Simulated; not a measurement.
**Structure relaxation of NaNbN**

These are results of DFT PBE, scalar-relativistic, plane waves, PAW, not measurements. Cutoff 420 eV, Γ-centred k mesh, Gaussian smearing, no spin polarisation in the final step.

NaNbN was placed on the sites of a reported RbLiS cell (P4/nmm, No. 129), with Na in place of Rb, Nb in place of Li, N in place of S, at a guessed volume.

```
Na Nb N
1.0
     3.67578    0.00000    0.00000
     0.00000    3.67578    0.00000
     0.00000    0.00000    6.02798
Na Nb N
2 2 2
Direct
  0.00000 0.50000 0.65760
  0.50000 0.00000 0.34240
  0.00000 0.00000 0.00000
  0.50000 0.50000 0.00000
  0.00000 0.50000 0.17980
  0.50000 0.00000 0.82020
```

Cell and atoms relax at zero pressure; the relaxation can't lower the symmetry of the start. After a coarse first stage the cell is made exact in the group found at 0.06 Å.

The zero of energy is the elements' standard structures at the same level (N₂ as a molecule); no fitted shifts are applied.

**Question.** Which crystal results?

**Answer.** It ends in P4/mmm (No. 123). Conventional cell: a = 3.007 Å, c = 5.397 Å. Around Na lie 2 N at 2.70 Å, 4 Na at 3.01 Å and 8 Nb at 3.44 Å (next N at 4.04 Å); Nb has 4 N at 2.13 Å; N has 4 Nb at 2.13 Å.

Space group P4/mmm (No. 123). a = 3.007 Å, b = 3.007 Å, c = 5.397 Å, α = 90.00°, β = 90.00°, γ = 90.00°
```csv
atom,site,symmetry,x,y,z
Na,1d,4/mmm,0.5000,0.5000,0.5000
Nb,1a,4/mmm,0.0000,0.0000,0.0000
N,1c,4/mmm,0.5000,0.5000,0.0000
```

**Question.** What are its volume, energy, density and gap?

**Answer.** The volume per atom is 16.27 Å³. The density is 4.42 g/cm³, the energy over the elements is -0.37 eV/atom and the gap on the 10×10×8 mesh is 0 eV (a metal).

The final run used a 10×10×8 mesh on its 6-atom cell and 0.10 eV smearing. The k mesh leaves about 4 meV/atom of noise in metals. Symmetry constrained the relaxation, so the result can be a saddle point.

Cost: 3 runs of about 4.9 core-minutes in all, on Arm Neoverse V1 (shared hosts).